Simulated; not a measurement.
Theory: DFT PBE, scalar-relativistic, plane waves, PAW. Settings: cutoff 420 eV, Γ-centred meshes spaced at most about 0.3 Å⁻¹, and about 0.25 Å⁻¹ or finer for metals (2π included), Gaussian smearing. No spin polarisation.

These are static total energies at zero pressure.

Problem. Order these relaxed structures of Ba3Mo by energy, lowest first, with the energy over the lowest of them.
A.

```
Ba Mo
1.0
     6.72550    0.00000    0.00000
     0.00000    6.72550    0.00000
     0.00000    0.00000    6.72550
Ba Mo
6 2
Cartesian
  0.0000 3.3628 1.6814
  0.0000 3.3628 5.0441
  1.6814 0.0000 3.3628
  5.0441 0.0000 3.3628
  3.3628 5.0441 0.0000
  3.3628 1.6814 0.0000
  0.0000 0.0000 0.0000
  3.3628 3.3628 3.3628
```

B.

```
Ba Mo
1.0
     0.00000    4.18343    4.18343
     4.18343    0.00000    4.18343
     4.18343    4.18343    0.00000
Ba Mo
3 1
Direct
  0.25000 0.25000 0.25000
  0.75000 0.75000 0.75000
  0.50000 0.50000 0.50000
  0.00000 0.00000 0.00000
```

C.

```
Ba Mo
1.0
     7.03784    0.00000    0.00000
    -3.51892    6.09495    0.00000
     0.00000    0.00000    3.29941
Ba Mo
3 1
Cartesian
  3.5189 0.0000 0.0000
  -1.7595 3.0475 0.0000
  1.7595 3.0475 0.0000
  0.0000 0.0000 0.0000
```

D.

```
Ba Mo
1.0
     5.32628    0.00000    0.00000
     0.00000    5.32628    0.00000
     0.00000    0.00000    5.32628
Ba Mo
3 1
Direct
  0.00000 0.50000 0.50000
  0.50000 0.00000 0.50000
  0.50000 0.50000 0.00000
  0.00000 0.00000 0.00000
```

Solution. B (0 meV/atom), D (17 meV/atom), A (79 meV/atom), C (226 meV/atom). Forms: B BiF3 (D0_3) type, Fm-3m; D Cu3Au (L1_2) type, Pm-3m; A A15 type, Pm-3n; C P6/mmm. Counting all near atoms (those within 1.25 times the shortest distance at each site; a plus sign parts nearer from farther groups): B has Ba 8+6, Mo 8+6; D has Ba 12, Mo 12; A has Ba 2+12, Mo 12; C has Ba 8, Mo 8. All come from invented guesses. Even the lowest of the cells shown lies +1.05 eV/atom against the elements.

For metals, differences of a few meV/atom aren't resolved. Cells relaxed within their symmetry can be saddle points. Some candidate types were left out of the draw beforehand, so a known form may be missing.
